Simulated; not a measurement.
## LaI, a known structure type with other elements, at an estimated volume

```yaml
crystal:
  lattice:
    - [0.00000, 3.32822, 3.32822]
    - [3.32822, 0.00000, 3.32822]
    - [3.32822, 3.32822, 0.00000]
  atoms:
    - { symbol: La, position: [0.00000, 0.00000, 0.00000] }
    - { symbol: I, position: [0.50000, 0.50000, 0.50000] }
```

Single point with PBE, spin-orbit coupling. Cutoff 420 eV, PAW datasets, 9×9×9 Γ-centred k mesh, fermi-dirac filling (width 0.1 eV).

The state carries no moments; the state need not be the lowest.

Electronic structure: It is a metal, with about 2.2 states/eV a cell as the mean within 0.25 eV of the Fermi level, mostly La d (63 %) and La f (20 %).
Stress: The pressure is -3.0 GPa (compression positive), so with the atoms held at these fractions the cell would first shrink.
Formation energy: -0.88 eV an atom against the elements' usual phases (free molecules for gases, crystals otherwise, with no correction for O₂ or N₂), so it is bound against them; other compounds may still compete. Relaxing would lower it.
Charges: Bader charges in e: La +1.18, I -1.18. In the mean La gives up most and I takes most.

Origin: a known structure type with other elements, at an estimated volume, so it need not be a known compound. Caveats: f levels without a U or exact exchange are poorly placed.

Timing: the run behind this (2 atoms in its input) needed 37 s of wall time on 2 threads (processor not recorded). The program was a development build.
